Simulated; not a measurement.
## Structure search for Sr3Al2O

Computed with an electronic-structure code, DFT PBE, scalar-relativistic, plane waves, PAW. Settings: cutoff 420 eV, Γ-centred meshes spaced at most about 0.3 Å⁻¹, and about 0.25 Å⁻¹ or finer for metals (2π included), Gaussian smearing. Spin is collinear in cells that carry moments; the others ran without spin or lost their moments.

Formation energies are uncorrected and refer to the elements' standard structures at the same level (O₂ as a molecule).

All energies are static (0 K, no zero-point motion). Only the structures computed here compete, so a lower one can exist. Kohn–Sham gaps at this level usually fall short of measured ones. A magnetic state wasn't ruled out in cells without spin, among them R-3m, P-6m2. Another magnetic order may lie lower.

Invented guesses were relaxed alike, and ends that match in structure, energy and magnetic state were merged. ΔE counts from the first row. Coordination counts Al or Sr atoms around O (for each partner element, those within 1.25 times its shortest distance or 1.15 times the sum of covalent radii, where it is the nearest in units of that sum or under 1.3; a plus sign parts groups by distance over the sum of covalent radii). The ends were matched against large subsets of the Crystallography Open Database and the Materials Project, so a missing match doesn't prove that a structure is unreported.

| # | reached from | type and space group | atoms | Å³/atom | coordination | ΔE (meV/atom) | gap on mesh (eV) | moments | in databases |
| --- | --- | --- | --- | --- | --- | --- | --- | --- | --- |
| 1 | Eu2Al3Ag type (R-3m) | R-3m (No. 166) | 6 | 27.3 | O 6 | 0 | 0.00 | none | no match |
| 2 | Eu2H3Br type (P-3m1) | P-3m1 (No. 164) | 6 | 25.9 | O 6+2 | 319 | 0.15 | none | no match |
| 3 | random cell | P-6m2 (No. 187) | 6 | 44.3 | O 2 | 355 | 0.00 | none | no match |
| 4 | random cell | P4/mmm (No. 123) | 6 | 40.8 | O 2 | 1523 | 0.00 | parallel, 0.8 μB | no match |

The lowest: Space group R-3m (No. 166), trigonal, a = 7.220 Å, c = 10.881 Å. Around Sr lie 2 O at 2.76 Å, 2 Al at 3.20 Å, 4 Sr at 3.61 Å, 4 Al at 3.80 Å and 4 Sr at 4.18 Å; around Al lie 1 Al at 2.39 Å and 3 Sr at 3.20 Å; around O lie 6 Sr at 2.76 Å. Its energy over the elements is −0.81 eV/atom. A negative formation energy is needed for stability but isn't enough: competing phases decide. An observed structure of this formula, if there is one, may be missing.

```
Sr Al O
1.0
     3.60990    2.08418    3.62703
    -3.60990    2.08418    3.62703
     0.00000   -4.16836    3.62703
Sr Al O
3 2 1
Direct
  0.00000 0.50000 0.50000
  0.50000 0.50000 0.00000
  0.50000 0.00000 0.50000
  0.10980 0.10980 0.10980
  0.89020 0.89020 0.89020
  0.50000 0.50000 0.50000
```

The second: Space group P-3m1 (No. 164), trigonal, a = 5.055 Å, c = 7.028 Å. Sr on a site of symmetry 3m has 3 O at 3.04 Å, 5 Al at 3.35–3.68 Å, 3 Sr at 3.40 Å and 3 Sr at 3.94 Å; around Sr on a site of symmetry -3m lie 6 Al at 3.00 Å, 2 O at 3.51 Å and 6 Sr at 3.94 Å; Al is surrounded by 3 Sr at 3.00 Å, 3 Al at 3.24 Å and 5 Sr at 3.35–3.68 Å; around O lie 6 Sr at 3.04 Å and 2 Sr at 3.51 Å. Counting Al or Sr atoms around O, the first has O 6 and the second has O 6+2. Cells relaxed within their symmetry can be saddle points. Some candidate types were left out of the draw beforehand, so a known form may be missing.
